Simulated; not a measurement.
# InGa3N4: levels at named points

An exercise on one series of results from a longer session: the logs are not shown, and one member is left open.

Computed with an electronic-structure code (DFT PBEsol, scalar-relativistic, plane waves, PAW, unless a step's input says otherwise).

That is the level of the relaxation; later steps name their own.

2 further runs of the same task are left out: 2 set aside as unsound or not needed.

## The starting structure

Symmetry: Cmc2_1, No. 36, orthorhombic system. The conventional cell has a = 6.554 Å, b = 11.336 Å, c = 5.303 Å, α = 90.00°, β = 90.00°, γ = 90.00°. Around In (site symmetry m) lie 4 N at 2.11 to 2.14 Å. Ga (site symmetry 1) is surrounded by 4 N at 1.94 to 2.00 Å. Ga (site symmetry m) has 4 N at 1.95 to 2.00 Å as nearest neighbours. N (site symmetry m) is surrounded by 2 Ga at 1.94 Å and 2 In at 2.11 to 2.14 Å. N (site symmetry 1) is surrounded by 3 Ga at 1.95 Å and 1 In at 2.12 Å. N (site symmetry m) has 4 Ga at 1.99 to 2.00 Å as nearest neighbours.

Coordinates:

```
In Ga N
1.0
     0.00000    0.00000   -5.30277
     3.27703    5.67599    0.00000
     3.27031   -5.67210    0.00000
In Ga N
2 6 8
Cartesian
  1.5943 -0.9204 -0.0026
  3.3146 -1.9137 -2.6540
  3.2714 -3.8090 -0.0052
  3.2683 1.8970 -0.0197
  4.9345 -0.9286 -0.0052
  1.6374 0.9749 -2.6566
  4.9175 0.9449 -2.6711
  3.2514 3.7705 -2.6566
  1.5417 -0.8901 -3.1681
  3.2681 -3.9110 -3.3606
  3.2820 1.8892 -3.3347
  5.0210 -0.8748 -3.3606
  3.3671 -1.9440 -0.5167
  1.6407 1.0768 -0.7093
  4.9039 0.9527 -0.6834
  3.1648 3.7166 -0.7093
```

This cell was relaxed beforehand with the same method: volume 12.31 Å³/atom, gap on the mesh 1.09 eV.

Set-up of the first run:

File input.yaml:

```yaml
crystal:
  lattice:
    - [0.0, 0.0, -5.3027678716]
    - [3.2770325643, 5.6759868994, 0.0]
    - [3.2703063413, -5.6721035127, 0.0]
  atoms:
    - { symbol: In, position: [0.0004908427, 0.1623863526, 0.3247727053] }
    - { symbol: Ga, position: [0.0009803411, 0.1641785258, 0.8358314715] }
    - { symbol: Ga, position: [0.0037236998, 0.6660092365, 0.332018473] }
    - { symbol: Ga, position: [0.0009803411, 0.6716529457, 0.8358314715] }
    - { symbol: In, position: [0.5004908427, 0.3376136474, 0.6752272947] }
    - { symbol: Ga, position: [0.5009803411, 0.3358214742, 0.1641685285] }
    - { symbol: Ga, position: [0.5037236998, 0.8339907635, 0.667981527] }
    - { symbol: Ga, position: [0.5009803411, 0.8283470543, 0.1641685285] }
    - { symbol: "N", position: [0.5974490425, 0.1570351543, 0.3140703085] }
    - { symbol: "N", position: [0.6337530683, 0.1546955992, 0.844307877] }
    - { symbol: "N", position: [0.6288695963, 0.6673961186, 0.3347922372] }
    - { symbol: "N", position: [0.6337530683, 0.6896122778, 0.844307877] }
    - { symbol: "N", position: [0.0974490425, 0.3429648457, 0.6859296915] }
    - { symbol: "N", position: [0.1337530683, 0.3453044008, 0.155692123] }
    - { symbol: "N", position: [0.1288695963, 0.8326038814, 0.6652077628] }
    - { symbol: "N", position: [0.1337530683, 0.8103877222, 0.155692123] }
basis:
  ecutwfc: 420
kpoints:
  mp_grid: { grid: [6, 6, 6] }
  band_path: { path: [VBM, CBM], npoints: 2 }
hamiltonian:
  xc: pbesol
scf:
  occupations: { method: gaussian, width: 0.02 }
output:
  forces: true
  stress: true
  eigenvalues: true
```

The run is started by

```
$ dft run input.yaml --threads 4 --pin off --max-ram 10240MiB --backend cpu --events-out ev --progress --plain --runs-dir out
```

Steps of the session up to this table: Band edges over the whole zone; The run at PBEsol; Levels with PBEsol on the hybrid's mesh; The run at HSE06; The run at PBEsol, spin-orbit coupling; The run at r2SCAN.

One table of the session follows, with a row left open; its other results are not shown here.

| level | gap (eV) | least direct gap (eV) |
| --- | --- | --- |
| PBEsol | 1.09 | 1.09 |
| PBEsol on the hybrid's mesh | 1.09 | 1.09 |
| HSE06 | 2.30 | 2.30 |
| PBEsol, spin-orbit coupling | 1.09 | 1.09 |
| r2SCAN | ? | ? |

Q: Estimate the row for r2SCAN from the others.

**Answer.** gap (eV): 1.51; least direct gap (eV): 1.51. In the column «gap (eV)» it lies between PBEsol, spin-orbit coupling (1.09) and HSE06 (2.30).

Gaps are by band count over the mesh and the named points; a gap of 0 means that the bands overlap or touch.

Timing: 7 timed runs behind this (inputs of 16 atoms) needed 13 s to 5.5 min of wall time each (median 71 s), on 4 threads of Arm Neoverse V1 or Intel Xeon Platinum 8259CL (Skylake/Cascade Lake). For example: PBEsol cell relaxation, 85 s. The hosts were shared with other jobs. The program was a development build.
